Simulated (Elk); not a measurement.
A metal with nuclear charge 48.00 (Cd)

Elk 11.2.3 (with local patches), all-electron APW+lo, PBE, scalar-relativistic bands, R·Kmax = 7.5, lmax = 8, energies extrapolated to zero smearing, Fermi–Dirac smearing of 0.082 eV, spheres of 2.60 bohr, meshes bcc 15×15×15, fcc 15×15×15, hcp 14×14×8; all structures at 23.11 Å³/atom, hcp at c/a = 1.62. For eight real non-magnetic metals such differences agreed with a second LAPW code within 2 meV/atom on the same meshes, but the meshes themselves leave up to 10 meV/atom. N(EF) comes from the interpolated density of states. The volume was set, not relaxed.

Q: Which structure is lowest at this volume?

A: fcc, 5 meV/atom below hcp, too close to call on these meshes:

```
structure  E − E(bcc, no spin) (meV/atom)  N(EF), interpolated DOS (states/eV/atom)
      bcc                             0.0                                      0.38
      fcc                           -48.6                                      0.37
      hcp                           -43.3                                      0.30
```

Run times: 3 timed runs behind this took 14 to 36 s of wall time each, on one thread of Arm Neoverse V1. Launch command: `OMP_NUM_THREADS=1 elk`. The hosts were shared, so the times are rough.
